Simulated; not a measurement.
## BN and its competing phases

Method: DFT PBE, scalar-relativistic, plane waves, PAW. All cells share a 420 eV cutoff and Γ-centred k meshes spaced at most about 0.3 Å⁻¹ (2π included). No spin polarisation.

Energies over the elements count from the elements' standard structures at the same level (N₂ as a molecule), with no fitted energy shifts.

Temperature and zero-point effects are left out. Weakly bound directions are ill-defined at this level, which has no dispersion term (P6_3/mmc), and this can change margins and order among such cells.

The competitors are the elements and 2 reference phases of this chemical system (from databases or known types: B13N2, BN), relaxed at the same level; other known phases may be missing.

The candidate was reached from: 4-connected net, two elements alternating.

```cif
data_structure
_symmetry_space_group_name_H-M 'C2/c'
_symmetry_Int_Tables_number 15
_cell_length_a 3.8433
_cell_length_b 3.8531
_cell_length_c 8.6031
_cell_angle_alpha 90.000
_cell_angle_beta 97.311
_cell_angle_gamma 90.000
_cell_volume 126.36
loop_
_atom_site_label
_atom_site_type_symbol
_atom_site_symmetry_multiplicity
_atom_site_Wyckoff_symbol
_atom_site_fract_x
_atom_site_fract_y
_atom_site_fract_z
_atom_site_occupancy
B1 B 4 d 0.25000 0.25000 0.50000 1
B2 B 4 e 0.50000 0.55291 0.75000 1
N1 N 8 f 0.28021 0.20191 0.34846 1
```

Question: Is it stable, and against what?

Answer: Not the lowest form: another structure of the same formula lies lower. Its formation energy is -0.406 eV/atom. The lowest competing phase at this composition is this:

```csv
phase,space group,source,share of atoms,ΔE_f (eV/atom)
BN,P6_3/mmc (No. 194),Materials Project,1.0000,-1.252
```

The candidate lies 0.85 eV/atom above this phase. The candidate matches no cell in the subsets of the Crystallography Open Database and the Materials Project at hand. The margin is far too high for a likely synthesis.
